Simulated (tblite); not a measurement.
# How the settings of tblite move a run on Ga₂AsN

Simulated with tblite 0.8.0. This is a test of settings. The cell was built from a prototype and was relaxed with r2SCAN in plane waves (unnamed code). It may be hypothetical. All runs are without spin polarisation.

Space group R3m (No. 160), trigonal; conventional cell a = 3.593 Å, c = 17.950 Å, 16.72 Å³ an atom. N is surrounded by 4 Ga at 1.95–2.14 Å; As is surrounded by 4 Ga at 2.33–2.44 Å; Ga is surrounded by 3 N at 2.14 Å and 1 As at 2.44 Å; Ga is surrounded by 1 N at 1.95 Å and 3 As at 2.33 Å.

The base run uses GFN1-xTB on a cluster of 108 atoms.

```python
import json
from ase import Atoms
from ase.build import make_supercell
from ase.units import Bohr, GPa, Hartree
from tblite.interface import Calculator

atoms = Atoms(['N', 'As', 'Ga', 'Ga'],
              cell=[[1.79642737, 1.03716783, 5.98328164], [-1.79642737, 1.03716783, 5.98328164], [0.0, -2.07433566, 5.98328164]],
              scaled_positions=[[0.000859172, 0.000859172, 0.000859172], [0.501951213, 0.501951213, 0.501951213], [0.63783211, 0.63783211, 0.63783211], [0.109357504, 0.109357504, 0.109357504]],
              pbc=True)
cluster = make_supercell(atoms, [[0, 3, -3], [3, -3, 0], [-1, -1, -1]])
calc = Calculator('GFN1-xTB', cluster.numbers, cluster.positions / Bohr, lattice=cluster.cell[:] / Bohr, periodic=cluster.pbc)
calc.set('temperature', 0.02 / Hartree)
calc.set('max-iter', 150)
res = calc.singlepoint()
levels = res.get('orbital-energies') * Hartree
nv = round(res.get('orbital-occupations').sum() / 2)
cells = len(cluster) // len(atoms)
out = {'energy_per_cell': res.get('energy') * Hartree / cells, 'homo': levels[nv - 1], 'lumo': levels[nv],
       'stress': (-res.get('virial') * Hartree / cluster.get_volume() / GPa).tolist(), 'charges': res.get('charges')[:len(atoms)].tolist(), 'electrons': 2 * nv / cells}
json.dump(out, open('results.json', 'w'))
for key, value in out.items():
    print(key, value)
```

Command: `python run.py`. It took 53 s on 1 thread of Intel(R) Xeon(R) Platinum 8488C (Sapphire Rapids), on a shared host, peak memory 0.18 GiB.

It converged with no gap at the points read and a pressure of 10.97 GPa (positive in compression). xTB was fitted to molecules, so gaps, charges and pressures of solids can be far off.

Each further run moved one setting: accuracy (scale of the thresholds); temperature (electronic temperature in eV); mixer-damping (damping of the charge mixer); cluster (size of the cluster in conventional cells). Changes are from the base run, which isn't itself converged in every setting; energies of another Hamiltonian, functional, basis or charge aren't compared, and those at a high electronic temperature are mostly its entropy term.

```json
{"setting": "accuracy = 0.01", "how it ended": "converged", "gap change (eV)": "0.00", "energy change (meV/atom)": "0.0", "pressure change (GPa)": "0.00", "time (s)": "63"}
{"setting": "accuracy = 10.0", "how it ended": "converged", "gap change (eV)": "0.00", "energy change (meV/atom)": "0.0", "pressure change (GPa)": "0.00", "time (s)": "48"}
{"setting": "temperature = 0.1", "how it ended": "converged", "gap change (eV)": "0.00", "energy change (meV/atom)": "-6.3", "pressure change (GPa)": "-0.19", "time (s)": "38"}
{"setting": "mixer-damping = 1.0 (poor on purpose)", "how it ended": "converged", "gap change (eV)": "0.00", "energy change (meV/atom)": "0.0", "pressure change (GPa)": "0.00", "time (s)": "110"}
{"setting": "cluster = 1x1x1 (poor on purpose)", "how it ended": "converged", "gap change (eV)": "0.00", "energy change (meV/atom)": "4869.3", "pressure change (GPa)": "61.45", "time (s)": "1.5"}
```

accuracy = 0.01 changes nothing that matters here. accuracy = 10.0 changes nothing that matters here. mixer-damping = 1.0 changes nothing that matters here.

Spin-orbit coupling is left out.
